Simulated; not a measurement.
# P: the change of pressure with volume per atom

Equation of state of a cubic crystal from periodic Kohn-Sham density functional theory without spin; pressure of the converged LAPW basis. The results are calculated, by a development build.

Cell of the first row (space group Fd-3m, No. 227):
```
CELL_PARAMETERS angstrom
0.00000 2.66780 2.66780
2.66780 0.00000 2.66780
2.66780 2.66780 0.00000
ATOMIC_POSITIONS crystal
P 0.00000 0.00000 0.00000
P 0.25000 0.25000 0.25000
```

Settings of every row: formula P; structure type diamond; functional r2SCAN; spin treatment none; k mesh 11x11x11; occupation method fermi-dirac; occupation width 0.1 eV; datasets all-electron LAPW; dirac inner shells no; nucleus point.

Limits: a cubic model structure, not a phase known at ambient conditions.

| row | volume per atom (Å³) | pressure (GPa) | energy above lowest point (meV/atom) |
| --- | --- | --- | --- |
| 1 | 18.988 | 2.595 | 7.52 |
| 2 | 19.607 | 0.937 | 0.79 |
| 3 | 20.226 | ? | ? |
| 4 | 20.845 | -1.729 | 4.35 |
| 5 | 21.465 | -2.828 | 13.2 |

Question: what pressure should row 3 give?

Worked fit of pressure. Take u = (V_r/V)^(2/3) − 1 with V_r = 20.226 Å³ an atom, which is twice the finite (Eulerian) strain; such expansions in the strain, on which the Birch-Murnaghan equation of state is built, carry the rest volume and the bulk modulus. The shown rows have u = 0.04301, 0.02094, -0.0199, -0.03886. Least squares give pressure = −0.4895 + 65.549 × u + 141.31 × u² GPa; a straight line predicts inner rows, each left out in turn, worse (root mean square 0.14 against 0.021 GPa). The rows lie off it by 0.004, -0.008, 0.009, -0.005 (root mean square 0.0068 GPa). The pressure vanishes at u = 0.0074, or V = 20.01 Å³ an atom, and there the bulk modulus at fixed shape and fractions is B = −V dP/dV = (2/3)(1 + u) dP/du = 45.4 GPa. The withheld row has u = 0, so the fit gives −0.4895 + 65.549 × (0) + 141.31 × (0)² = -0.489 GPa.

The calculation gave -0.49 GPa. The fit lies 0.001 GPa (0.018 % of the column's range) above it, one unit of the last digit.

The other values of row 3: energy above lowest point 0 meV/atom.
